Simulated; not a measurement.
**What DFT gives for KF**

```
K F
1.0
     0.01003    2.63114    2.72741
     2.71409   -0.01030    2.74774
     2.72583    2.66322   -0.02204
K F
1 1
Direct
  0.99874 0.01548 0.96613
  0.50748 0.47576 0.53614
```

Level: PBE, spin-orbit coupling; 420 eV; 6×6×6 (shifted by 0.5, 0.5, 0.5 steps) mesh; fermi-dirac occupations (width 0.0257 eV); the program, fixed geometry.

The state carries no moments; the state need not be the lowest.

**Question.** Metal or insulator? Give the gap.

**Answer.** The gap on the k mesh is 6.17 eV; the mesh may miss the band edges, so the true gap of this level can be smaller.

**Question.** What is the formation energy?

**Answer.** -2.69 eV an atom against the elements' usual phases (free molecules for gases, crystals otherwise, with no correction for O₂ or N₂), so it is bound against them; other compounds may still compete. Relaxing would lower it.

**Question.** What does the stress say?

**Answer.** The pressure is 1.1 GPa (compression positive), so with the atoms held at these fractions the cell would first expand. The principal stresses -0.3, 0.2, 3.5 GPa differ, so its shape would change too.

**Question.** Which orbitals make up the band edges?

**Answer.** Within 0.7 eV of the edges, the states project mainly on F p (96 %) below the gap and on K s (81 %) above it.

Origin: a known structure type with other elements, at an estimated volume, so it need not be a known compound. Caveats: an odd or shifted mesh can miss the band edges, so this level's true gap may be smaller.

Cost: 20 s on 2 threads of Intel(R) Xeon(R) Platinum 8488C (Sapphire Rapids), with other jobs on the host, peak memory 0.57 GiB (start from a saved density). The time holds forces, stress, Bader, DOS, ELF.
